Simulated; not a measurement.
Ag₂P₂PbO₇ — 17O NMR of the central transition

Cell: a structure deposited in the COD, ions relaxed with PBE at fixed cell.

```
Ag P Pb O
1.0
     5.50200    0.00000    0.00000
    -2.47486    6.55646    0.00000
    -0.67963   -3.32105    9.42704
Ag P Pb O
4 4 2 14
Direct
  0.08755 0.76737 0.02387
  0.91245 0.23263 0.97613
  0.66362 0.89908 0.19984
  0.33638 0.10092 0.80016
  0.50896 0.63317 0.83630
  0.49104 0.36683 0.16370
  0.73298 0.84816 0.63306
  0.26702 0.15184 0.36694
  0.14249 0.63218 0.37268
  0.85751 0.36782 0.62732
  0.97496 0.79247 0.65829
  0.02504 0.20753 0.34171
  0.62797 0.45887 0.81223
  0.37203 0.54113 0.18777
  0.68551 0.84107 0.95565
  0.31449 0.15893 0.04435
  0.62447 0.80014 0.47834
  0.37553 0.19986 0.52166
  0.49266 0.69040 0.68868
  0.50734 0.30960 0.31132
  0.21681 0.54298 0.85009
  0.78319 0.45702 0.14991
  0.78056 0.08248 0.72568
  0.21944 0.91752 0.27432
```

Atom numbers follow the list; atoms alike are taken as one site, whose name carries the number of the first.

Computed with an electronic-structure code: DFT, r2SCAN, plane waves and PAW, scalar-relativistic, 500 eV cutoff, Γ-centred 5×4×3 k-points, Fermi–Dirac smearing 0.02 eV.

17O has I = 5/2 and Q = -25.58 mb (Pyykkö 2018); at 9.4 T its Larmor frequency is ν₀ = 54.3 MHz. Only the quadrupole interaction is simulated: positions count from each site's isotropic chemical shift, and shift anisotropy, dipolar and J coupling are left out.

Task: Give C_Q, η, the quadrupolar product P_Q = |C_Q|(1 + η²/3)^½, the second-order isotropic shift and the breadth of the pattern (static powder) for each O site.

Result: 

```tsv
site	first shell	C_Q (MHz)	η	P_Q (MHz)	δ_QIS (ppm)	breadth (kHz)
O11	1 P at 1.54 Å; also 1 Ag at 2.34 Å, 2 Pb at 2.73–3.09 Å	-4.90	0.54	5.13	-53.6	20.5
O13	1 P at 1.55 Å; also 1 Pb at 2.38 Å, 3 Ag at 2.42–3.25 Å	-5.52	0.54	5.78	-68.0	26.1
O15	1 P at 1.53 Å; also 4 Ag at 2.38–3.30 Å	-5.36	0.26	5.42	-59.9	20.4
O17	1 P at 1.52 Å; also 1 Pb at 2.50 Å, 1 Ag at 3.07 Å	-5.20	0.41	5.34	-58.2	21.3
O19	2 P at 1.64 Å, angle 128°; also 1 Ag at 3.21 Å, 1 Pb at 3.32 Å	-7.92	0.57	8.34	-142	54.6
O21	1 P at 1.54 Å; also 3 Ag at 2.32–3.30 Å, 1 Pb at 2.55 Å	-5.27	0.41	5.42	-59.8	21.9
O23	1 P at 1.55 Å; also 3 Ag at 2.37–3.05 Å, 1 Pb at 2.39 Å	-5.21	0.40	5.35	-58.2	21.2
```

δ_QIS = −(ν_Q²/30ν₀²)[I(I+1) − 3/4](1 + η²/3) × 10⁶ ppm with ν_Q = 3|C_Q|/[2I(2I−1)]; it falls as 1/B₀² in ppm, and the breadth as 1/B₀ in kHz.

At O11, O13, O15, O17, O21 and O23 V_zz points along its bond to P (within 5°) in each case. At O19 V_zz runs parallel to the line that joins its two neighbours (within 1°).

The largest force is 0.7 eV/Å, so the atoms aren't at the calculated equilibrium and relaxing them would move these values.

The run behind this (24 atoms in its input) took 70 s on 4 threads of Arm Neoverse V2. The command was `dft run input.yaml --threads 4 --pin off --max-ram 8192MiB --backend cpu --events-out ev --progress --plain --runs-dir out`. The host was shared with other jobs. The program was a development build.
